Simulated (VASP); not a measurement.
# Si8H in VASP: relaxation of the atoms with PBEsol

Aim: the relaxation of the atoms of Si8H with PBEsol.

All numbers are computed with VASP 6.6.1; they aren't measurements. Logs are shortened: lines on timing, memory, paths and dates and some standing lists are left out, and cuts for length are marked.

## 1. Starting point

The cell holds a slab with vacuum, 27 atoms: a = 6.657 Å, b = 6.657 Å, c = 33.772 Å, α = 90.00°, β = 90.00°, γ = 120.00°.

The cell was built by a generator and needn't be a form met in nature.

## 2. Relaxation of the atoms, PBEsol

The input, INCAR:

```
SYSTEM = Si8H
ALGO = Fast
DIPOL = 0.5 0.5 0.500
EDIFF = 1E-6
EDIFFG = -0.02
ENCUT = 520
GGA = PS
IBRION = 2
IDIPOL = 3
ISIF = 2
ISMEAR = 0
KPAR = 8
LASPH = .True.
LCHARG = .False.
LDIPOL = .True.
LREAL = .False.
LWAVE = .False.
NELM = 120
NSW = 90
PREC = Accurate
SIGMA = 0.05
```

The input, KPOINTS:

```
k-points
0
Gamma
  6 6 1
  0 0 0
```

The input, POSCAR:

```
Si8H
1.0
    0.0000000000      6.6573457000      0.0000000000
   -5.7654304600     -3.3286729000      0.0000000000
    0.0000000000      0.0000000000     33.7719694300
Si H
24 3
Direct
    0.6666670000      0.3333330000      0.3712033700
    0.3333330000      0.6666670000      0.3712033700
    0.0000000000      0.0000000000      0.3712033700
    0.3333330000      0.3333330000      0.3944350400
    0.0000000000      0.6666670000      0.3944350400
    0.6666670000      0.0000000000      0.3944350400
    0.6666670000      0.0000000000      0.4641300600
    0.3333330000      0.3333330000      0.4641300600
    0.0000000000      0.6666670000      0.4641300600
    0.3333330000      0.0000000000      0.4873617400
    0.0000000000      0.3333330000      0.4873617400
    0.6666670000      0.6666670000      0.4873617400
    0.6666670000      0.6666670000      0.5570567500
    0.3333330000      0.0000000000      0.5570567500
    0.0000000000      0.3333330000      0.5570567500
    0.3333330000      0.6666670000      0.5802884300
    0.0000000000      0.0000000000      0.5802884300
    0.6666670000      0.3333330000      0.5802884300
    0.6666670000      0.3333330000      0.6499804900
    0.3333330000      0.6666670000      0.6499804900
    0.0000000000      0.0000000000      0.6499804900
    0.3333330000      0.3333330000      0.6732121600
    0.0000000000      0.6666670000      0.6732121600
    0.6666670000      0.0000000000      0.6732121600
    0.6666670000      0.3333330000      0.3267878400
    0.3333330000      0.6666670000      0.3267878400
    0.0000000000      0.0000000000      0.3267878400
```

Potentials or basis: VASP PAW PBE potentials, release 64 (Si, H).

Launch:

```
cat potpaw_PBE.64/Si/POTCAR potpaw_PBE.64/H/POTCAR > POTCAR
mpirun -np 8 vasp_std > vasp.out
```

OUTCAR:

```text
SYSTEM = Si8H
   EDIFF = 1E-6
   EDIFFG = -0.02
   ENCUT = 520
   GGA = PS
   IBRION = 2
   ISIF = 2
   ISMEAR = 0
   LASPH = .True.
   LREAL = .False.
   NELM = 120
   NSW = 90
   PREC = Accurate

 ion  position               nearest neighbor table
   1  0.667  0.333  0.371-  25 1.50   6 2.35   5 2.35   4 2.35
   2  0.333  0.667  0.371-  26 1.50   5 2.35   6 2.35   4 2.35
   3  0.000  0.000  0.371-  27 1.50   4 2.35   5 2.35   6 2.35
   4  0.333  0.333  0.394-   3 2.35   2 2.35   1 2.35   8 2.35
   5  0.000  0.667  0.394-   3 2.35   2 2.35   1 2.35   9 2.35
   6  0.667  0.000  0.394-   1 2.35   3 2.35   2 2.35   7 2.35
[... 13 lines left out ...]
  20  0.333  0.667  0.650-  16 2.35  23 2.35  24 2.35  22 2.35
  21  0.000  0.000  0.650-  17 2.35  22 2.35  23 2.35  24 2.35
  22  0.333  0.333  0.673-  21 2.35  20 2.35  19 2.35
  23  0.000  0.667  0.673-  21 2.35  20 2.35  19 2.35
  24  0.667  0.000  0.673-  19 2.35  21 2.35  20 2.35
  25  0.667  0.333  0.327-   1 1.50
  26  0.333  0.667  0.327-   2 1.50
  27  0.000  0.000  0.327-   3 1.50

  LATTYP: Found a hexagonal cell.
 ALAT       =     6.6573457000
 C/A-ratio  =     5.0728880476

  Lattice vectors:

 A1 = (   0.0000000000,   6.6573457000,   0.0000000000)
 A2 = (  -5.7654304600,  -3.3286729000,   0.0000000000)
 A3 = (   0.0000000000,   0.0000000000,  33.7719694300)

Analysis of symmetry for initial positions (statically):
=====================================================================
 Subroutine PRICEL returns following result:

  LATTYP: Found a hexagonal cell.
 ALAT       =     3.8436164676
 C/A-ratio  =     8.7865086734

  Lattice vectors:

 A1 = (   1.9218139970,  -3.3286661760,   0.0000000000)
 A2 = (   1.9218082315,   3.3286695380,   0.0000000000)
 A3 = (   0.0000000000,   0.0000000000,  33.7719694300)

   3 primitive cells build up your supercell.

 Routine SETGRP: Setting up the symmetry group for a
 hexagonal supercell.

 Subroutine GETGRP returns: Found  6 space group operations
 (whereof  6 operations were pure point group operations)
 out of a pool of 24 trial point group operations.

The static configuration has the point symmetry C_3v.

Analysis of symmetry for dynamics (positions and initial velocities):
=====================================================================
 Subroutine PRICEL returns following result:

  LATTYP: Found a hexagonal cell.
 ALAT       =     3.8436164676
 C/A-ratio  =     8.7865086734

  Lattice vectors:

 A1 = (   1.9218139970,  -3.3286661760,   0.0000000000)
 A2 = (   1.9218082315,   3.3286695380,   0.0000000000)
 A3 = (   0.0000000000,   0.0000000000,  33.7719694300)

   3 primitive cells build up your supercell.

 Routine SETGRP: Setting up the symmetry group for a
 hexagonal supercell.

 Subroutine GETGRP returns: Found  6 space group operations
 (whereof  6 operations were pure point group operations)
 out of a pool of 24 trial point group operations.

The dynamic configuration has the point symmetry C_3v.

 Subroutine INISYM returns: Found  6 space group operations
 (whereof  6 operations are pure point group operations),
 and found     3 'primitive' translations

----------------------------------------------------------------------------------------

                                     Primitive cell

  volume of cell :     432.0834

  direct lattice vectors                    reciprocal lattice vectors
     1.921813997 -3.328666176  0.000000000     0.260171381 -0.150210015  0.000000000
     1.921808232  3.328669538  0.000000000     0.260171119  0.150210466  0.000000000
     0.000000000  0.000000000 33.771969430     0.000000000  0.000000000  0.029610355

  length of vectors
     3.843616468  3.843616496 33.771969430     0.300420033  0.300420031  0.029610355

  position of ions in fractional coordinates (direct lattice)
     0.000000000  0.000003000  0.371203370
     0.333333000  0.666669000  0.394435040
     0.333333000  0.666669000  0.464130060
     0.666667000  0.333334000  0.487361740
     0.666667000  0.333334000  0.557056750
     0.000000000  0.000003000  0.580288430
     0.000000000  0.000003000  0.649980490
     0.333333000  0.666669000  0.673212160
     0.000000000  0.000003000  0.326787840

  ion indices of the primitive-cell ions
   primitive index   ion index
                 1           1
                 2           6
                 3           7
                 4          11
                 5          15
                 6          18
                 7          19
                 8          24
                 9          25

----------------------------------------------------------------------------------------

 KPOINTS: k-points

Automatic generation of k-mesh.
 Grid dimensions read from file:
 generate k-points for:    6    6    1

 Generating k-lattice:

  Cartesian coordinates                     Fractional coordinates (reciprocal lattice)
    -0.014453966  0.025035003  0.000000000     0.166666667 -0.000000000  0.000000000
    -0.028907931  0.000000000  0.000000000     0.000000000  0.166666667  0.000000000
     0.000000000  0.000000000  0.029610355     0.000000000  0.000000000  1.000000000

  Length of vectors
     0.028907931  0.028907931  0.029610355

  Shift w.r.t. Gamma in fractional coordinates (k-lattice)
     0.000000000  0.000000000  0.000000000

 Subroutine IBZKPT returns following result:
 ===========================================

 Found      7 irreducible k-points:

 Following reciprocal coordinates:
            Coordinates               Weight
  0.000000  0.000000  0.000000      1.000000
  0.166667 -0.000000  0.000000      6.000000
  0.333333  0.000000  0.000000      6.000000
  0.500000  0.000000  0.000000      3.000000
  0.166667  0.166667  0.000000      6.000000
  0.333333  0.166667  0.000000     12.000000
  0.333333  0.333333  0.000000      2.000000
   k-points           NKPTS =      7   k-points in BZ     NKDIM =      7   number of bands    NBANDS=     63
   number of dos      NEDOS =    301   number of ions     NIONS =     27
   total plane-waves  NPLWV = 630000
   dimension x,y,z NGX =    50 NGY =   50 NGZ =  252
   dimension x,y,z NGXF=   100 NGYF=  100 NGZF=  504
   ions per type =              24   3
   NGX,Y,Z   is equivalent  to a cutoff of  12.49, 12.49, 12.40 a.u.
   NGXF,Y,Z  is equivalent  to a cutoff of  24.97, 24.97, 24.81 a.u.
 SYSTEM =  Si8H
   PREC   = accura    normal or accurate (medium, high low for compatibility)
   ISTART =      0    job   : 0-new  1-cont  2-samecut
   ICHARG =      2    charge: 1-file 2-atom 10-const
   ISPIN  =      1    spin polarized calculation?
   LNONCOLLINEAR =      F non collinear calculations
   LSORBIT =      F    spin-orbit coupling
   LASPH  =      T    aspherical Exc in radial PAW
   ENCUT  =  520.0 eV  38.22 Ry    6.18 a.u.  12.38 12.38 62.79*2*pi/ulx,y,z
   NELM   =    120;   NELMIN=  2; NELMDL= -5     # of ELM steps
   EDIFF  = 0.1E-05   stopping-criterion for ELM
   LREAL  =      F    real-space projection
   EDIFFG = -.2E-01   stopping-criterion for IOM
   NSW    =     90    number of steps for IOM
   IBRION =      2    ionic relax: 0-MD 1-quasi-New 2-CG
   NFREE  =      1    steps in history (QN), initial steepest desc. (CG)
   ISIF   =      2    stress and relaxation
   ISYM   =      2    0-nonsym 1-usesym 2-fastsym
   POTIM  = 0.5000    time-step for ionic-motion
   TEBEG  =    0.0;   TEEND  =   0.0 temperature during run
   PSTRESS=    0.0 pullay stress
   NELECT =      99.0000    total number of electrons
   NUPDOWN=      -1.0000    fix difference up-down
   EMIN   =  10.00;   EMAX   =-10.00  energy-range for DOS
   EFERMI =   0.00;   METHOD = LEGACY
   ISMEAR =     0;   SIGMA  =   0.05  broadening in eV -4-tet -1-fermi 0-gaus
   EFERMI_NEDOS =   21; number of points for ismear=-14 and -15
   IALGO  =     68    algorithm
   IMIX   =      4    mixing-type and parameters
     AMIX     =   0.40;   BMIX     =  1.00
     AMIX_MAG =   1.60;   BMIX_MAG =  1.00
  volume/ion in A,a.u.               =      48.01       323.98
  Fermi-wavevector in a.u.,A,eV,Ry     =   0.694582  1.312570  6.564050  0.482444
  Thomas-Fermi vector in A             =   1.777115
   LORBIT       =      0    0 simple, 1 ext, 2 COOP (PROOUT), +10 PAW based schemes
   GGA     = PS    functional components
   LHFCALC =     F    Hartree Fock is set to
   AEXX    =    0.0000 exact exchange contribution
   IVDW    =     0    specifies the selected vdW correction
   LEPSILON=     F    determine dielectric tensor
   LRPA    =     F    only Hartree local field effects (RPA)
 conjugate gradient relaxation of ions
 non-spin polarized calculation
 RMM-DIIS sequential band-by-band and
 Gauss-broadening in eV      SIGMA  =   0.05
  energy-cutoff  :      520.00
  volume of cell :     1296.25
 maximum number of plane-waves:     35021
 NGX is ok and might be reduce to    50
   NGX = 25   NGY = 25   NGZ =125

 dipolmoment           0.000000      0.000000     -0.007198 electrons x Angstroem

--------------------------------------- Ionic step        1  -------------------------------------------

 number of electron      99.0000000 magnetization

 Free energy of the ion-electron system (eV)
  ---------------------------------------------------
  ext. energy  EPLUGINS =         0.00000000
  ---------------------------------------------------
  free energy    TOTEN  =      -143.12600267 eV

  energy without entropy =     -143.11570578  energy(sigma->0) =     -143.12085423

------------------------ aborting loop because EDIFF is reached ----------------------------------------

  FORCE on cell =-STRESS in cart. coord.  units (eV):
  Direction    XX          YY          ZZ          XY          YZ          ZX
  --------------------------------------------------------------------------------------
  -------------------------------------------------------------------------------------
  Total       -1.1386901     -1.1386901     -2.1181865     -0.0000000     -0.0000000      0.0000000
  in kB       -1.4074303     -1.4074303     -2.6180958     -0.0000000     -0.0000000      0.0000000
  external PRESSURE =      -1.8109855 kB  Pullay stress =       0.0000000 kB
[... 164 lines left out ...]
  FREE ENERGIE OF THE ION-ELECTRON SYSTEM (eV)
  ---------------------------------------------------
  free  energy   TOTEN  =      -143.2602721909 eV

  energy  without entropy=     -143.2529289800  energy(sigma->0) =     -143.25660059

 vacuum level on the upper side and lower side of the slab       (xc-potential included)         0.015        -0.214

[... ionic steps 4 to 15 ...]

--------------------------------------- Ionic step       16  -------------------------------------------

 number of electron      99.0000001 magnetization

------------------------ aborting loop because EDIFF is reached ----------------------------------------
[... 117 lines left out ...]
--------------------------------------- Ionic step       18  -------------------------------------------

 number of electron      99.0000002 magnetization

 dipolmoment           0.000000      0.000000      0.048446 electrons x Angstroem

 Free energy of the ion-electron system (eV)
  ---------------------------------------------------
  ext. energy  EPLUGINS =         0.00000000
  ---------------------------------------------------
  free energy    TOTEN  =      -143.32465844 eV

  energy without entropy =     -143.31958075  energy(sigma->0) =     -143.32211960

 E-fermi :  -0.5808     XC(G=0):  -4.0196

 val. band max:       -0.6578155914   @ k =   0.3333   0.3333   0.0000
 cond. band min:      -0.5411404229   @ k =   0.3333   0.0000   0.0000
 fundamental gap:      0.1166751686
 Fermi energy:        -0.5808416388

 k-point     1 :       0.0000    0.0000    0.0000
  band No.  band energies     occupation
      1     -12.6191      2.00000
      2     -12.1888      2.00000
      3     -11.4846      2.00000
      4     -10.7233      2.00000
      5      -9.4837      2.00000
      6      -9.4837      2.00000
[... 437 lines left out ...]
     60       1.2175      0.00000
     61       1.4538      0.00000
 [bands above 61 left out]

------------------------ aborting loop because EDIFF is reached ----------------------------------------

 vacuum level on the upper side and lower side of the slab       (xc-potential included)        -0.007        -0.236

  FORCE on cell =-STRESS in cart. coord.  units (eV):
  Direction    XX          YY          ZZ          XY          YZ          ZX
  --------------------------------------------------------------------------------------
  -------------------------------------------------------------------------------------
  Total        1.9766047      1.9766047     -0.0890676      0.0000000      0.0000000      0.0000000
  in kB        2.4430996      2.4430996     -0.1100882      0.0000000      0.0000000      0.0000000
  external PRESSURE =       1.5920370 kB  Pullay stress =       0.0000000 kB
[... 42 lines left out ...]
  FREE ENERGIE OF THE ION-ELECTRON SYSTEM (eV)
  ---------------------------------------------------
  free  energy   TOTEN  =      -143.3246584449 eV

  energy  without entropy=     -143.3195807528  energy(sigma->0) =     -143.32211960

 reached required accuracy - stopping structural energy minimisation

 vacuum level on the upper side and lower side of the slab         3.909         3.675
```

It took 27 min on 8 MPI ranks of Intel Xeon 6975P-C (Granite Rapids), shared host; peak memory 1.6 GiB.

What came out:

* Free energy: -143.3247 eV
* Energy gained by relaxing: 7.4 meV/atom
* Ionic steps: 18
* Band gap on the k mesh: none (metal or under the smearing width)

Forces in eV/Å, atoms in the order of the input:
```
Si   0.000  0.000  0.002
Si   0.000  0.000  0.002
Si   0.000  0.000  0.002
Si   0.000  0.000  0.001
Si   0.000  0.000  0.001
Si   0.000  0.000  0.001
Si   0.000  0.000 -0.003
Si   0.000  0.000 -0.003
Si   0.000  0.000 -0.003
Si   0.000  0.000  0.001
Si   0.000  0.000  0.001
Si   0.000  0.000  0.001
Si   0.000  0.000  0.002
Si   0.000  0.000  0.002
Si   0.000  0.000  0.002
Si   0.000  0.000  0.001
Si   0.000  0.000  0.001
Si   0.000  0.000  0.001
Si   0.000  0.000 -0.001
Si   0.000  0.000 -0.001
Si   0.000  0.000 -0.001
Si   0.000  0.000 -0.001
Si   0.000  0.000 -0.001
Si   0.000  0.000 -0.001
H    0.000  0.000 -0.001
H    0.000  0.000 -0.001
H    0.000  0.000 -0.001
```

The path:
```tsv
step	energy change (eV)	largest force (eV/Å)	pressure (GPa)
1	0.0000	0.7808	-0.18
2	-0.1247	0.4199	-0.15
3	-0.1343	0.3188	-0.14
4	-0.1685	0.1927	-0.06
5	-0.1688	0.2180	-0.05
6	-0.1840	0.0933	-0.03
7	-0.1850	0.0995	-0.02
8	-0.1889	0.0682	0.00
9	-0.1906	0.0897	0.02
10	-0.1937	0.0545	0.04
11	-0.1944	0.0613	0.06
12	-0.1960	0.0418	0.08
13	-0.1962	0.0594	0.09
14	-0.1974	0.0611	0.11
15	-0.1974	0.0735	0.11
16	-0.1982	0.0462	0.14
17	-0.1983	0.0507	0.14
18	-0.1987	0.0027	0.16
```

Final structure:
```
CELL_PARAMETERS angstrom
0.00000 6.65735 0.00000
-5.76543 -3.32867 0.00000
0.00000 0.00000 33.77197
ATOMIC_POSITIONS crystal
Si 0.66667 0.33333 0.37238
Si 0.33333 0.66667 0.37238
Si 0.00000 0.00000 0.37238
Si 0.33333 0.33333 0.39488
Si 0.00000 0.66667 0.39488
Si 0.66667 0.00000 0.39488
Si 0.66667 0.00000 0.46448
Si 0.33333 0.33333 0.46448
Si 0.00000 0.66667 0.46448
Si 0.33333 0.00000 0.48770
Si 0.00000 0.33333 0.48770
Si 0.66667 0.66667 0.48770
Si 0.66667 0.66667 0.55760
Si 0.33333 0.00000 0.55760
Si 0.00000 0.33333 0.55760
Si 0.33333 0.66667 0.58038
Si 0.00000 0.00000 0.58038
Si 0.66667 0.33333 0.58038
Si 0.66667 0.33333 0.65056
Si 0.33333 0.66667 0.65056
Si 0.00000 0.00000 0.65056
Si 0.33333 0.33333 0.66875
Si 0.00000 0.66667 0.66875
Si 0.66667 0.00000 0.66875
H 0.66667 0.33333 0.32773
H 0.33333 0.66667 0.32773
H 0.00000 0.00000 0.32773
```

Caveat: the PAW data sets were made with another functional, which shifts forces and pressure a little.
